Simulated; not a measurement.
N started on an O site in rocksalt BaO, 64 atoms, charge 0

All numbers come from an electronic-structure code (PAW, plane waves, no spin–orbit coupling) at the single k point (¼, ¼, ¼) without its symmetry partners. The atoms were relaxed with PBEsol in a fixed cell; other functionals are single points on those atoms unless said otherwise. The valence top and gap of the host come from its small cell on a dense mesh, with the band extrema sought between the mesh points, lined up by the mean potential, PBEsol gap 1.84 eV, HSE06 gap 3.22 eV.

Relaxed structure:

```cif
data_structure
_symmetry_space_group_name_H-M 'P 1'
_symmetry_Int_Tables_number 1
_cell_length_a 10.9808
_cell_length_b 10.9808
_cell_length_c 10.9808
_cell_angle_alpha 90.000
_cell_angle_beta 90.000
_cell_angle_gamma 90.000
_cell_volume 1324.03
loop_
_atom_site_label
_atom_site_type_symbol
_atom_site_fract_x
_atom_site_fract_y
_atom_site_fract_z
_atom_site_occupancy
O1 O 0.24988 0.99996 0.00016 1
O2 O 0.25033 0.99998 0.50022 1
O3 O 0.25020 0.49994 0.00018 1
O4 O 0.74991 0.00007 0.00030 1
O5 O 0.75026 0.99993 0.50035 1
O6 O 0.75015 0.50010 0.00015 1
O7 O 0.75062 0.49988 0.50022 1
O8 O 0.99972 0.25001 0.00015 1
O9 O 0.99913 0.24931 0.50024 1
O10 O 0.00000 0.74947 0.00003 1
O11 O 0.00008 0.74938 0.50014 1
O12 O 0.50035 0.25030 0.00030 1
O13 O 0.50026 0.25047 0.50023 1
O14 O 0.50063 0.74987 0.00032 1
O15 O 0.50127 0.75077 0.50031 1
O16 O 0.99972 0.99983 0.25024 1
O17 O 0.99988 0.99987 0.75005 1
O18 O 0.99952 0.49990 0.25005 1
O19 O 0.99974 0.49995 0.74992 1
O20 O 0.50029 0.99997 0.25038 1
O21 O 0.50035 0.99983 0.75026 1
O22 O 0.50046 0.50008 0.25042 1
O23 O 0.50071 0.49989 0.75046 1
O24 O 0.25000 0.24856 0.24890 1
O25 O 0.25003 0.24782 0.75248 1
O26 O 0.25003 0.75202 0.24804 1
O27 O 0.25008 0.75131 0.75167 1
O28 O 0.74995 0.25005 0.25029 1
O29 O 0.74996 0.24979 0.75048 1
O30 O 0.74995 0.75001 0.25006 1
O31 O 0.74999 0.74982 0.75025 1
N1 N 0.25090 0.49993 0.50006 1
Ba1 Ba 0.99933 0.99999 0.00032 1
Ba2 Ba 0.99765 0.00001 0.50021 1
Ba3 Ba 0.99795 0.49981 0.00036 1
Ba4 Ba 0.00641 0.50000 0.50027 1
Ba5 Ba 0.50069 0.99988 0.00017 1
Ba6 Ba 0.50222 0.99973 0.50033 1
Ba7 Ba 0.50204 0.49996 0.00015 1
Ba8 Ba 0.49319 0.49984 0.50034 1
Ba9 Ba 0.24995 0.24870 0.00014 1
Ba10 Ba 0.25015 0.24219 0.50013 1
Ba11 Ba 0.25006 0.75114 0.00028 1
Ba12 Ba 0.24969 0.75760 0.50048 1
Ba13 Ba 0.74993 0.24976 0.00025 1
Ba14 Ba 0.74993 0.25114 0.50031 1
Ba15 Ba 0.74987 0.75001 0.00032 1
Ba16 Ba 0.74985 0.74867 0.50025 1
Ba17 Ba 0.25008 0.99986 0.24885 1
Ba18 Ba 0.24995 0.99991 0.75163 1
Ba19 Ba 0.25008 0.49973 0.24308 1
Ba20 Ba 0.24981 0.50019 0.75743 1
Ba21 Ba 0.74997 0.99981 0.25008 1
Ba22 Ba 0.75001 0.99998 0.75043 1
Ba23 Ba 0.75004 0.50000 0.25134 1
Ba24 Ba 0.74998 0.49989 0.74927 1
Ba25 Ba 0.00027 0.25013 0.25060 1
Ba26 Ba 0.00029 0.25023 0.74999 1
Ba27 Ba 0.00037 0.74966 0.25045 1
Ba28 Ba 0.00017 0.74963 0.75019 1
Ba29 Ba 0.49974 0.25016 0.25040 1
Ba30 Ba 0.49955 0.25028 0.75013 1
Ba31 Ba 0.49963 0.74962 0.25057 1
Ba32 Ba 0.49964 0.74962 0.74995 1
```

Chemical potentials μ are those of reference phases of the elements at zero temperature by the same functional (the usual solids, diamond for C, grey Sn, and the molecules H2, N2, O2, F2, Cl2, Br2 and S8).

| functional | E(defect) − E(host) − Σ nμ + q·E_VBM (eV) | monopole (eV) | alignment (eV) | formation energy at E_F = VBM (eV) | moment (μB) | wall time, shared host |
| --- | --- | --- | --- | --- | --- | --- |
| PBEsol | 5.42 | 0.00 | 0.00 | 5.42 | 1.0 | 27 s on NVIDIA GB300 (relaxation) |
| HSE06 | 5.43 | 0.00 | 0.00 | 5.43 | 1.0 | 92 s on NVIDIA GB300 |

HSE06 one-electron levels near the gap (the ten most localised at most), from the host's valence top:

```csv
level (eV),spin,filling,atoms sharing it,element of the atom with most weight
-0.27,up,1.00,37.4,spread
-0.27,up,1.00,38.5,spread
-0.26,down,1.00,39.2,spread
-0.25,down,1.00,38.4,spread
-0.25,down,1.00,39.2,spread
-0.02,up,1.00,3.0,N
-0.02,up,1.00,3.1,N
0.36,down,1.00,2.1,N
0.37,down,1.00,2.1,N
2.68,down,0.00,2.1,N
```

PBEsol tends to spread a hole over several anions where a hybrid would trap it on one, and single points on PBEsol atoms lack that distortion.

All elements are taken at their own reference at once; growth conditions shift these energies, within the limits that competing phases set.

One k point and a cell of this size can leave errors of several tenths of an eV in such numbers.
